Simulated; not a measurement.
## Trial structures of Ba₃As₂: starts and ends

All numbers below come from DFT PBE, scalar-relativistic, plane waves, PAW. All cells share a 420 eV cutoff and Γ-centred k meshes spaced about 0.3 Å⁻¹ or finer (0.25 for metals, 2π included). No spin polarisation in the final relaxations.

Each guess was relaxed in cell and atoms at zero pressure, within the symmetry of its start. All energies are static (0 K, no zero-point motion). Coordination counts As atoms around Ba (those within 1.25 times the shortest such distance or 1.15 times the sum of covalent radii; a plus sign parts nearer from farther groups; a slash parts the counts of unlike sites).

```
guess    made from  start group  V start (Å³/atom)  end group  V end (Å³/atom)  coordination at the end  gap on mesh (eV)  E over the lowest end (meV/atom)
    1  random cell     P6_3/mmc               32.3   P6_3/mmc             44.9                   Ba 3/6                 0                               121
    2   Mg2C3 type         C2/m               25.7      P-3m1             38.5                 Ba 4+1/6              0.41                                 0
    3   In2S3 type         R-3c               28.5          ?                ?                        ?                 ?                                 ?
    4  random cell          R32               32.9        R32             44.6                     Ba 4              0.50                               112
    5   Y3Au2 type       P4/mbm               35.9     P4/mbm             36.3                   Ba 4/6                 0                                85
```

Guess 3 as it starts:

```cif
data_structure
_symmetry_space_group_name_H-M 'P 1'
_symmetry_Int_Tables_number 1
_cell_length_a 7.6198
_cell_length_b 7.6198
_cell_length_c 7.6198
_cell_angle_alpha 56.111
_cell_angle_beta 56.111
_cell_angle_gamma 56.111
_cell_volume 284.66
loop_
_atom_site_label
_atom_site_type_symbol
_atom_site_fract_x
_atom_site_fract_y
_atom_site_fract_z
_atom_site_occupancy
Ba1 Ba 0.56000 0.94000 0.25000 1
Ba2 Ba 0.25000 0.56000 0.94000 1
Ba3 Ba 0.94000 0.25000 0.56000 1
Ba4 Ba 0.44000 0.06000 0.75000 1
Ba5 Ba 0.75000 0.44000 0.06000 1
Ba6 Ba 0.06000 0.75000 0.44000 1
As1 As 0.35500 0.35500 0.35500 1
As2 As 0.14500 0.14500 0.14500 1
As3 As 0.64500 0.64500 0.64500 1
As4 As 0.85500 0.85500 0.85500 1
```

**Question.** Predict the end of this guess and its energy over the lowest end.

**Answer.** It ends in the anti-corundum type, space group R-3c (No. 167), with a = 8.356 Å, c = 21.968 Å, 44.3 Å³/atom and a gap of 0.69 eV. It lies 5 meV/atom over the lowest end, above guess 2 and below guess 5. Counting As atoms around Ba, this end has Ba 4 and the lowest (guess 2) has Ba 4+1/6.

```cif
data_structure
_symmetry_space_group_name_H-M 'R-3c:H'
_symmetry_Int_Tables_number 167
_cell_length_a 8.3564
_cell_length_b 8.3564
_cell_length_c 21.9676
_cell_angle_alpha 90.000
_cell_angle_beta 90.000
_cell_angle_gamma 120.000
_cell_volume 1328.46
loop_
_atom_site_label
_atom_site_type_symbol
_atom_site_symmetry_multiplicity
_atom_site_Wyckoff_symbol
_atom_site_fract_x
_atom_site_fract_y
_atom_site_fract_z
_atom_site_occupancy
Ba1 Ba 18 e 0.62709 0.66667 0.41667 1
As1 As 12 c 0.66667 0.33333 0.18781 1
```

The zero of energy is the elements' standard structures at the same level; no fitted shifts are applied.

**Question.** Is the lowest end bound against the elements?

**Answer.** Yes: its formation energy is −1.084 eV/atom. It lies below the elements, which doesn't yet make it stable against other compounds or structures.

Kohn–Sham gaps at this level usually fall short of measured ones. The zero gap of P4/mbm, P6_3/mmc may come from the functional, which often closes small gaps, or the cell may be a true semimetal. The reference form of As is held partly by dispersion forces, which this level lacks. With atoms moved at random, R-3c came back. Without a clear test, and held by symmetry: P-3m1, P4/mbm, R32 and P6_3/mmc. A lower structure may well exist outside this small set. Some types were kept out of the candidates beforehand, so the set may lack a known form.

Time and hardware: 10 of the runs behind this (PBE cell relaxation; inputs of 5 to 10 atoms) took 39 s to 5.4 min of wall time each (median 2.6 min), on one thread of Intel Xeon Platinum 8259CL (Skylake/Cascade Lake). Launch command: `dft run input.yaml --threads 1 --pin off --max-ram 2560MiB --backend cpu --events-out ev --progress --plain --runs-dir out`. The hosts were shared with other jobs. The program was a development build.
